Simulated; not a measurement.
Level of theory: DFT PBE, scalar-relativistic, plane waves, PAW. Settings: cutoff 420 eV, Γ-centred meshes spaced at most about 0.3 Å⁻¹, and about 0.25 Å⁻¹ or finer for metals (2π included), Gaussian smearing. No spin polarisation.

Each guess is relaxed in cell and atoms at zero pressure, on a coarse mesh first where it starts far from rest and then on a converged one. The steps can't lower the symmetry of the start, but it can rise. Energies are static (0 K, no zero-point motion).

Two unrelaxed guesses for LaY₄F:

Guess 1.

```yaml
crystal:
  lattice:
    - [0.00000, 4.04372, 4.04372]
    - [4.04372, 0.00000, 4.04372]
    - [4.04372, 4.04372, 0.00000]
  atoms:
    - { symbol: La, position: [0.00000, 0.00000, 0.00000] }
    - { symbol: Y, position: [0.87697, 0.37434, 0.37434] }
    - { symbol: Y, position: [0.37434, 0.37434, 0.37434] }
    - { symbol: Y, position: [0.37434, 0.87697, 0.37434] }
    - { symbol: Y, position: [0.37434, 0.37434, 0.87697] }
    - { symbol: F, position: [0.75000, 0.75000, 0.75000] }
```

Guess 2.

```yaml
crystal:
  lattice:
    - [3.99656, 0.00000, 0.00000]
    - [-1.99828, 3.46112, 0.00000]
    - [0.00000, 0.00000, 8.51367]
  atoms:
    - { symbol: La, position: [0.00000, 0.00000, 0.00000] }
    - { symbol: Y, position: [0.33333, 0.66667, 0.74314] }
    - { symbol: Y, position: [0.33333, 0.66667, 0.25686] }
    - { symbol: Y, position: [0.66667, 0.33333, 0.74314] }
    - { symbol: Y, position: [0.66667, 0.33333, 0.25686] }
    - { symbol: F, position: [0.00000, 0.00000, 0.50000] }
```

Problem. Do they relax into the same structure? If not, which is lower?

Solution. No. Guess 2 ends lower, by 206 meV/atom. Guess 1: F-43m at 22.0 Å³/atom → F-43m at 34.9 Å³/atom; Guess 2: P6/mmm at 19.6 Å³/atom → P6/mmm at 32.0 Å³/atom. The shortest distance is 3.29 Å (Y–Y) in the end of guess 1 and 2.93 Å (Y–Y) in the end of guess 2. End of guess 1. Conventional cell: a = 9.427 Å. La is surrounded by 12 Y at 3.90 Å and 4 F at 4.08 Å; Y is surrounded by 6 Y at 3.29–3.38 Å, 3 La at 3.90 Å and 3 F at 3.91 Å; F has 12 Y at 3.91 Å and 4 La at 4.08 Å (long against the sum of covalent radii). End of guess 2. Conventional cell: a = 6.066 Å, c = 6.024 Å. La has 2 F at 3.01 Å and 12 Y at 3.80 Å; Y has 2 Y at 2.93–3.10 Å, 3 Y at 3.50 Å, 3 La at 3.80 Å and 3 F at 3.83 Å; F has 2 La at 3.01 Å and 12 Y at 3.83 Å.

Ends held by symmetry can be saddle points. Neither end is the lowest form computed: that has space group P-6m2 (No. 187) and lies 252 meV/atom below the better end. Some candidate types were left out of the draw beforehand, so a known form may be missing.
